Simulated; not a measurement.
This CdO structure is the end of a relaxation. The cell was reached from a generator's guess, though it ends in a space group that the Crystallography Open Database lists for this formula.

These are results of DFT PBE, scalar-relativistic, plane waves, PAW, not measurements. Cutoff 420 eV, Γ-centred mesh, Gaussian smearing, no spin polarisation.

```cif
data_structure
_symmetry_space_group_name_H-M 'P 1'
_symmetry_Int_Tables_number 1
_cell_length_a 3.3714
_cell_length_b 3.3714
_cell_length_c 3.3714
_cell_angle_alpha 60.000
_cell_angle_beta 60.000
_cell_angle_gamma 60.000
_cell_volume 27.10
loop_
_atom_site_label
_atom_site_type_symbol
_atom_site_fract_x
_atom_site_fract_y
_atom_site_fract_z
_atom_site_occupancy
Cd1 Cd 0.00000 0.00000 0.00000 1
O1 O 0.50000 0.50000 0.50000 1
```

Formation energies are uncorrected and refer to the elements' standard structures at the same level (O₂ as a molecule).

Question: What space group does it have?

Answer: Fm-3m (No. 225), the rock salt type. Conventional cell: a = 4.768 Å. Cd has 6 O at 2.38 Å; O has 6 Cd at 2.38 Å.

Question: What is its formation energy per atom?

Answer: −1.01 eV/atom. A negative formation energy is needed for stability but isn't enough: competing phases decide.

Question: Is it a metal?

Answer: Yes, bands cross the Fermi level on the 20×20×20 mesh, though with few states there, as in a semimetal.

The last run used a 20×20×20 mesh for its 2-atom cell and Gaussian smearing of 0.10 eV. The zero gap may come from the functional, which often closes small gaps. A later test with randomly moved atoms came back to the same energy, though modes that don't fit the test's cell weren't probed.

Wall time of the runs with 2 to 4 atoms in the input, where recorded: PBE single point (3 runs), 1.7 to 25 s each; PBE cell relaxation (2 runs), 8.8 s to 2.6 min each. They ran on one thread of Intel Xeon 6975P-C (Granite Rapids). Launch command: `dft run input.yaml --threads 1 --pin off --max-ram 2560MiB --backend cpu --events-out ev --progress --plain --runs-dir out`. The times give a sense of scale, and aren't a controlled comparison. The hosts were shared with other jobs. The program was a development build.
